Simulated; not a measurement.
# Ti2C: properties of a relaxed candidate, part 2 of 2

The task, for Ti2C: see how the gap depends on the functional.

DFT PBE, scalar-relativistic, plane waves, PAW. Earlier steps stand in the parts before.

## 3. The same geometry with LDA

Contents of input.yaml:

```yaml
crystal:
  lattice:
    - [3.0764601, 0.0, 0.0]
    - [0.0, 4.2747511, 0.0]
    - [0.0, 0.0, 6.0594261]
  atoms:
    - { symbol: Ti, position: [0.0, 0.5, 0.632134] }
    - { symbol: Ti, position: [0.0, 0.5, 0.107439] }
    - { symbol: Ti, position: [0.5, 0.0, 0.367866] }
    - { symbol: Ti, position: [0.5, 0.0, 0.892561] }
    - { symbol: C, position: [0.5, 0.5, 0.862716] }
    - { symbol: C, position: [0.0, 0.0, 0.137284] }
basis:
  ecutwfc: 420
kpoints:
  mp_grid: { grid: [12, 10, 6] }
  band_path:
    path:
      - [[0.0, 0.0, 0.0], [0.5, 0.0, 0.0], [0.5, 0.5, 0.0], [0.0, 0.5, 0.0], [0.0, 0.0, 0.0], [0.0, 0.0, 0.5], [0.5, 0.0, 0.5], [0.5, 0.5, 0.5], [0.0, 0.5, 0.5], [0.0, 0.0, 0.5]]
      - [[0.5, 0.0, 0.0], [0.5, 0.0, 0.5]]
      - [[0.0, 0.5, 0.0], [0.0, 0.5, 0.5]]
      - [[0.5, 0.5, 0.0], [0.5, 0.5, 0.5]]
    npoints: 14
hamiltonian:
  xc: lda
scf:
  occupations: { method: gaussian, width: 0.1 }
  n_extra_bands: 15
output:
  forces: true
  stress: true
  eigenvalues: true
  populations: true
  dos: { projected: true, de: 0.02, nscf_kmesh: { grid: [15, 12, 8] } }
  bader: true
  write_density: true
  write_potential: true
  elf: true
  volumetric_format: npy
```

Command:

```
$ dft run input.yaml --threads 4 --pin off --max-ram 8192MiB --backend cpu --events-out ev --progress --plain --runs-dir out
```

Standard output:

```text
Warning: RAYON_NUM_THREADS=4 ignored (pool sized by the plan → 4); use --threads N
scf.n_extra_bands = 15 over 28 filled bands (N_el = 56.0): the run solves 43 bands
Engine: dft, aarch64-unknown-linux-gnu
Pseudopotentials: kind: paw
Pseudopotential: Ti, paw, valence charge 12, recommended cutoff 420 eV (normal), Ti.paw
Pseudopotential: C, paw, valence charge 4, recommended cutoff 420 eV (normal), C.paw
Functional definition: SPW92
  exchange = slater_x
  correlation = pw_c
Crystal: 6 atoms, lattice volume = 79.688 Å³
Basis set: ecut = 420 eV, 1553 PW (Γ)
Bands: 43, of which v1, the nominal top of the filled ones, is band 28 counted from 1 (27 counted from 0)
Symmetry: 8 space group operations
Space group: Pmmn (ITA 59), of the structure as read, at distance tolerance 4.3e-5 Å
k-points: 168 of 720
Non-local potential: Ti, projectors of the file, l = 0: 3, l = 1: 2, l = 2: 3, l = 3: 1
Non-local potential: C, projectors of the file, l = 0: 2, l = 1: 2, l = 2: 1
PAW form: soft (Blöchl's): semilocal exchange-correlation on the pseudo side does not see the compensation charge
PAW frozen core: Ti, regenerated for the run's functional, and the local potential with it (the file was generated under x = pbe(κ = 0.804, μ = 0.2195149727645171), c = pbe(β = 0.06672455060314922))
PAW frozen core: C, regenerated for the run's functional, and the local potential with it (the file was generated under x = pbe(κ = 0.804, μ = 0.2195149727645171), c = pbe(β = 0.06672455060314922))
PAW one-centre angular grid: Ti, 590 points (default); XC on 64 Gauss nodes
PAW one-centre angular grid: C, 110 points (default); XC on 64 Gauss nodes
Initial density: superposition of atomic densities (neutral atoms: chi_scale 0, normalization atom), corrected by the library's trained network
Initial wavefunctions: pseudopotential atomic-orbital guess
Functional: x = slater, c = lda
SCF iter   1: F=—  HF=-10291.153261 eV  |F-HF|=—  |Δ(HF+E_count)|=         —  Δρ=1.11e-2  dr2=2.16e-1  ethr=1.77e-3  ⟨swp⟩=5.4  Hψ=24184  notcnv=0  defer=2
preconditioner: auto → Kerker (q_TF=auto, 2.573 Å⁻¹)  [metal: Δε(μ)=0.008 eV  Ē_g=6.289 eV  σ=0.100 eV  W_gap=0.04  n_scr=24 (ndim 8)  ℏωp=20.4 eV  f_vac=0.000  D(μ)=3.84/eV (n_scr^D=38)]
SCF iter   2: F=—  HF=-10291.137525 eV  |F-HF|=—  |Δ(HF+E_count)|=   1.57e-2  Δρ=5.96e-3  dr2=7.11e-2  ethr=3.85e-4  ⟨swp⟩=1.0  Hψ=8568  notcnv=0  defer=27
SCF iter   3: F=—  HF=-10291.130958 eV  |F-HF|=—  |Δ(HF+E_count)|=   6.57e-3  Δρ=6.68e-4  dr2=7.06e-4  ethr=1.27e-4  ⟨swp⟩=1.4  Hψ=6126  notcnv=0  defer=27
SCF iter   4: F=—  HF=-10291.130839 eV  |F-HF|=—  |Δ(HF+E_count)|=   1.20e-4  Δρ=2.01e-4  dr2=5.22e-5  ethr=1.26e-6  ⟨swp⟩=2.1  Hψ=7607  notcnv=0  defer=27
SCF iter   5: F=—  HF=-10291.130823 eV  |F-HF|=—  |Δ(HF+E_count)|=   1.53e-5  Δρ=5.14e-5  dr2=3.24e-6  ethr=9.33e-8  ⟨swp⟩=2.2  Hψ=8451  notcnv=0  defer=41
SCF iter   6: F=—  HF=-10291.130822 eV  |F-HF|=—  |Δ(HF+E_count)|=   9.26e-7  Δρ=1.35e-5  dr2=2.18e-7  ethr=5.79e-9  ⟨swp⟩=2.4  Hψ=9367  notcnv=0  defer=41
SCF iter   7: F=-10291.130822 eV  HF=-10291.130822 eV  |F-HF|=6.91e-9  |Δ(HF+E_count)|=   4.65e-8  Δρ=3.85e-6  dr2=1.14e-8  ethr=1.79e-10  ⟨swp⟩=11.0  Hψ=39586  notcnv=0
SCF 1 converged in 7 iterations: F = -10291.130822 eV  dr2 = 1.14e-8
NSCF: frozen V_eff on 172 k-points
NSCF: frozen V_eff on 280 k-points
SCF converged after 7 iterations
Free energy (F): -10291.130822 eV
Harris-Foulkes:  -10291.130822 eV  (|F-HF|=6.91e-9)
Internal energy: -10291.111178 eV  (E = F + TS)
E sigma→0 (E₀):  -10291.121000 eV
Entropy (-TS):   -0.019644 eV (-3.274 meV/atom)
Fermi energy:    12.820700 eV
--- Per-component energies (eV) ---
  E_band       = -600.710150
  E_kinetic    = 1267.082133
  E_local      = -3584.289965  (includes V_loc(G=0)·N_el)
  E_nonlocal   = 97.746038
  E_hartree    = 1461.811755
  E_xc         = -484.608656
  E_vxc        = -608.536826  (∫ρ·V_xc dr)
  E_paw        = -4175.922515  (= ΣΔE_a)
  E_vpaw       = -696.332861  (= ΣTr[D̂ρ^β])
  E_aug_tail   = 0.000458  (compensation charges beyond the density's cutoff)
  E_ewald      = -4874.359894
  E_core_change = 1.429466  (= ΣΔE_core)
  E_smearing   = -0.019644  (= −TS)
  E_closure    = 0.000000  (closes the sum)
  Σ components = -10291.130822   (vs F -10291.130822, Δ=0.00e0)
--- Forces (eV/Å), atoms counted from 1 ---
  atom   1  Ti     0.00000000     0.00000000     0.33482070
  atom   2  Ti     0.00000000     0.00000000    -0.30176587
  atom   3  Ti     0.00000000     0.00000000    -0.33482070
  atom   4  Ti     0.00000000     0.00000000     0.30176587
  atom   5  C      0.00000000     0.00000000     0.00399616
  atom   6  C      0.00000000     0.00000000    -0.00399616
  max |Σ_I F_I| component: 0.00e0 eV/Å
--- Stress (GPa, compression-positive) ---
      -10.034009       0.000000       0.000000
        0.000000      -9.551906       0.000000
        0.000000       0.000000      -9.628545
  P = ⅓ Tr σ = -9.7382 GPa (-97.382 kbar)
--- Band table (eV; the first three rows and the last of 168) ---
  k-point 0: bands = ["-43.3835", "-43.3355", "-43.1431", "-43.0661", "-20.1068", "-20.0596", "-20.0533", "-19.8875", "-19.8411", "-19.8089", "-19.7316", "-19.7202", "-19.6107", "-19.5838", "-19.5376", "-19.4859", "1.5163", "2.8630", "8.5054", "9.0265", "9.9531", "10.3731", "10.6008", "10.6571", "10.6713", "11.2251", "11.5297", "13.1653", "13.3447", "13.4973", "13.6266", "14.7225", "14.7377", "14.7704", "14.9593", "15.6986", "15.9843", "16.0925", "16.3056", "16.3345", "16.7864", "17.0755", "17.5776"]
  k-point 1: bands = ["-43.3820", "-43.3368", "-43.1434", "-43.0660", "-20.0985", "-20.0696", "-20.0200", "-19.9214", "-19.8144", "-19.8053", "-19.7404", "-19.7256", "-19.6091", "-19.5997", "-19.5388", "-19.4857", "1.5513", "2.8379", "8.2918", "9.1051", "9.9209", "10.4387", "10.6218", "10.6884", "10.7488", "11.3095", "11.6965", "13.1536", "13.3853", "13.5333", "13.5552", "14.5032", "14.6769", "14.6884", "15.2226", "15.4630", "15.8570", "16.0450", "16.2037", "16.2700", "16.7943", "17.0850", "17.8963"]
  k-point 2: bands = ["-43.3789", "-43.3396", "-43.1440", "-43.0657", "-20.0757", "-20.0648", "-19.9725", "-19.9702", "-19.7962", "-19.7859", "-19.7589", "-19.7379", "-19.6362", "-19.6062", "-19.5413", "-19.4854", "1.6270", "2.7811", "8.0272", "9.0796", "9.8739", "10.5557", "10.6668", "10.7228", "11.0592", "11.3979", "12.0553", "13.1461", "13.3971", "13.4918", "13.5796", "14.2046", "14.5658", "14.6580", "15.0956", "15.4015", "15.5109", "15.9454", "16.1677", "16.1758", "16.8091", "17.0261", "18.3834"]
  k-point 167: bands = ["-43.3327", "-43.3327", "-43.0845", "-43.0845", "-20.0769", "-20.0769", "-20.0056", "-20.0056", "-19.9678", "-19.9678", "-19.7995", "-19.7995", "-19.6822", "-19.6822", "-19.5664", "-19.5664", "3.5556", "3.5556", "8.0531", "8.0531", "9.3842", "9.3842", "9.8449", "9.8449", "12.1468", "12.1468", "12.3139", "12.3139", "12.8572", "12.8572", "14.0564", "14.0564", "15.5705", "15.5705", "15.7676", "15.7676", "15.8452", "15.8452", "16.5140", "16.5140", "16.7714", "16.7714", "18.4597"]
--- Löwdin populations: 6 sites ---
  site symbol       q [e]
     0     Ti     11.5484
     1     Ti     11.3925
     2     Ti     11.5484
     3     Ti     11.3925
     4      C      4.8493
     5      C      4.8493
  spilling = 0.007492 (of n_electrons = 56.000000)
--- Bader charges: 6 sites ---
  site symbol  charge [e]  shift [e]
     0     Ti      0.7185     0.0000
     1     Ti      1.2466     0.0004
     2     Ti      0.7185     0.0000
     3     Ti      1.2466     0.0004
     4      C     -1.9651     0.0004
     5      C     -1.9651     0.0004
  estimated error of the sums over rays = 8.1e-4 e
```

Run time: 32 s. Hardware: 4 threads of Arm Neoverse V2, shared host; peak memory 0.86 GiB.

By site:

```csv
atom,Löwdin electrons,Bader charge (e),Bader volume (Å³)
Ti1,11.55,+0.72,15.6
Ti2,11.39,+1.25,11.1
Ti3,11.55,+0.72,15.6
Ti4,11.39,+1.25,11.1
C5,4.85,-1.97,13.2
C6,4.85,-1.97,13.2
```

The Löwdin counts miss 0.42 of the 56 electrons, which the atomic orbitals do not span, so they are no charges.

bands.tsv at the labelled points (eV, zero at the Fermi level; the bands nearest the Fermi level):

```
point  band 25  band 26  band 27  band 28  band 29  band 30  band 31  band 32
    Γ    -2.15    -1.60    -1.29     0.34     0.52     0.68     0.81     1.90
    X    -1.61    -1.61    -1.26    -1.26     1.14     1.14     1.89     1.89
    S    -0.61    -0.61    -0.35    -0.35    -0.08    -0.08     1.20     1.20
    Y    -1.09    -1.09    -0.58    -0.58     0.56     0.56     1.53     1.53
    Γ    -2.15    -1.60    -1.29     0.34     0.52     0.68     0.81     1.90
    Z    -1.50    -1.47    -0.57     0.35     0.47     0.75     0.75     1.24
    U    -1.34    -1.34    -1.20    -1.20     0.95     0.95     1.13     1.13
    R    -0.67    -0.67    -0.51    -0.51     0.04     0.04     1.24     1.24
    T    -0.86    -0.86    -0.54    -0.54     0.54     0.54     1.12     1.12
    Z    -1.50    -1.47    -0.57     0.35     0.47     0.75     0.75     1.24
    X    -1.61    -1.61    -1.26    -1.26     1.14     1.14     1.89     1.89
    U    -1.34    -1.34    -1.20    -1.20     0.95     0.95     1.13     1.13
    Y    -1.09    -1.09    -0.58    -0.58     0.56     0.56     1.53     1.53
    T    -0.86    -0.86    -0.54    -0.54     0.54     0.54     1.12     1.12
    S    -0.61    -0.61    -0.35    -0.35    -0.08    -0.08     1.20     1.20
    R    -0.67    -0.67    -0.51    -0.51     0.04     0.04     1.24     1.24
```

Counts of states by energy window (eV from the Fermi level), total and by projection:

```csv
from,to,total,Ti 4s,Ti 3d,C 2p
-8,-7,0.00,0.00,0.00,0.00
-7,-6,0.00,0.00,0.00,0.00
-6,-5,0.15,0.03,0.04,0.07
-5,-4,2.98,0.54,0.88,1.36
-4,-3,3.58,0.32,1.27,1.82
-3,-2,5.29,0.09,2.27,2.76
-2,-1,2.99,0.47,2.11,0.25
-1,0,4.97,0.36,4.10,0.20
0,1,4.96,0.11,4.53,0.17
1,2,5.10,0.05,4.80,0.16
2,3,7.78,0.07,7.29,0.28
3,4,6.22,0.17,5.27,0.52
```

The solved bands begin to run out at 4.6 eV, so nothing above is shown.

Below -8 eV lie 36 or so more states.

Density in a lattice plane of the grid's cell (edges 3.08 and 6.06 Å, at 0.000 of the third edge), which holds Ti and C.

Ten even steps from ' ' (0.13 e/Å³) to '@' (10.10 e/Å³):
```
        --**##**--      
      ..==%%@@%%==..    
        --##%%##--      
        ..--==--..      
                        
                        
                        
                        
                        
            ..          
        ..==++==..      
        ==%%@@%%==      
      ..==%%@@%%==..    
        ::++**++::      
          ......        
....                  ..
......              ....
......              ....
....                  ..
          ..::..        
```
Columns run along the first of these edges and rows up along the second, over one cell in 12 and 20 even steps from the bottom left corner. Atoms in the plane (fractional): Ti at (0.50, 0.37), Ti at (0.50, 0.89), C at (0.00, 0.14).

ELF in the same plane.

Ten even steps from ' ' (0.00) to '@' (0.79):
```
##++::--##**==**##--::++
==::..++##::  ::##++..::
--::..++%%++::++%%++..::
==::..::**%%%%%%**::..::
**++::..::--==--::..::++
%%##++--::......::--++##
@@@@%%**++------++**%%@@
@@@@%%**==--::--==**%%@@
%%##++::..........::++##
++==::..::==++==::..::==
--::..--##%%##%%##--..::
--::..++##==..==##++..::
++--..==##--  --##==..--
%%##----**##**##**----##
@@@@##----++++++----##@@
++##@@%%==......==%%@@##
  --%%@@##--::--##@@%%--
::++@@@@**--::--**@@@@++
%%@@@@**--::::::--**@@@@
@@@@**::==**##**==::**@@
```
Columns run along the first of these edges and rows up along the second, over one cell in 12 and 20 even steps from the bottom left corner. Atoms in the plane (fractional): Ti at (0.50, 0.37), Ti at (0.50, 0.89), C at (0.00, 0.14).

Both are smooth fields of the valence electrons: close to the nuclei they are not physical.

Maxima of ELF outside the ion cores: 0.80 in the shell around C, 0.7 Å from C; 0.80 beside C, off the lines to its neighbours, 0.8 Å from C; 0.77 between the atoms, 2.1 Å from Ti.

## 4. The levels side by side

```csv
level,gap (eV),pressure (GPa),CPU time,against the first
PBE,0.00,0.0,2.1 min,× 1
r2SCAN,0.00,-1.1,3.1 min,× 1.5
LDA,0.00,-9.7,2.1 min,× 1
```

All at the geometry relaxed with the first.

## 5. What came out

The summary covers parts 1 to 2.

| quantity | value |
| --- | --- |
| gap (r2SCAN) | none (metal) |
| states at the Fermi level (r2SCAN) | 4.53 per eV per cell |
| Bader charges (r2SCAN) | Ti +0.80 to +1.41, C -2.21 e |
| gap (LDA) | none (metal) |
| states at the Fermi level (LDA) | 4.47 per eV per cell |
| Bader charges (LDA) | Ti +0.72 to +1.25, C -1.97 e |

In words: All levels find a metal. At this fixed cell LDA gives -9.7 GPa, so it would relax to a smaller volume.
